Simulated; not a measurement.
Zone-centre phonons of YSb: input and output

The calculation used DFT PBE+D3(BJ), scalar-relativistic, plane waves, PAW.

Launched with:
```bash
dft run input.yaml --threads 1 --pin off --max-ram 2560MiB --backend cpu --events-out ev --progress --plain --runs-dir out
```

Input (bare energies are in eV):
```yaml
crystal:
  lattice:
    - [0.0, 3.0642, 3.0642]
    - [3.0642, 0.0, 3.0642]
    - [3.0642, 3.0642, 0.0]
  atoms:
    - { symbol: "Y", position: [0.0, 0.0, 0.0] }
    - { symbol: Sb, position: [0.5, 0.5, 0.5] }
basis:
  ecutwfc: 420
kpoints:
  mp_grid: { grid: [12, 12, 12] }
hamiltonian:
  xc: pbe
  dispersion: d3bj
scf:
  occupations: { method: fermi_dirac, width: 0.15 }
output:
  eigenvalues: true
phonons:
  method: dfpt
  eigenvectors: true
```

Results section of the output:
```
--- Phonons (Γ-DFPT): 2 representative perturbations + reference, on 163 of 1728 k-points (Σ response iterations 6) ---
  k mesh reduced under 8 symmetry operations, with k and −k counted as one. Each operation leaves every solved perturbation unchanged. A smaller set is not used because it would not reduce the number of displacements ...
  ASR residual: 2.096e-4 → 0.000e0 eV/Å²; symmetrization residual: 1.763e-5 eV/Å²
  pairwise dispersion correction: d3bj (s6 = 1.0, s8 = 0.7875, a1 = 0.4289, a2_bohr = 4.4407), with the weights of each atom's references fixed at the reference crystal's, and the forces and stress that the weights' published response gives ...
  ASR residual per site (eV/Å²): 2.10e-4 2.32e-5
  Γ frequencies (cm⁻¹): 0.00 0.00 0.00 170.66 170.66 170.66
  non-analytic LO–TO correction: not included (Born effective charges unavailable; polar crystals: no LO–TO splitting at Γ)
```

The run took 100 s on 1 thread of Intel(R) Xeon(R) Processor @ 2.50GHz (Skylake/Cascade Lake), on a shared host, peak memory 0.78 GiB.

The cell is the ideal cubic rocksalt prototype; whether it is the stable structure of this composition wasn't checked. In a metal, frequencies and elastic constants depend on the k mesh and the smearing, soft modes and shear constants most.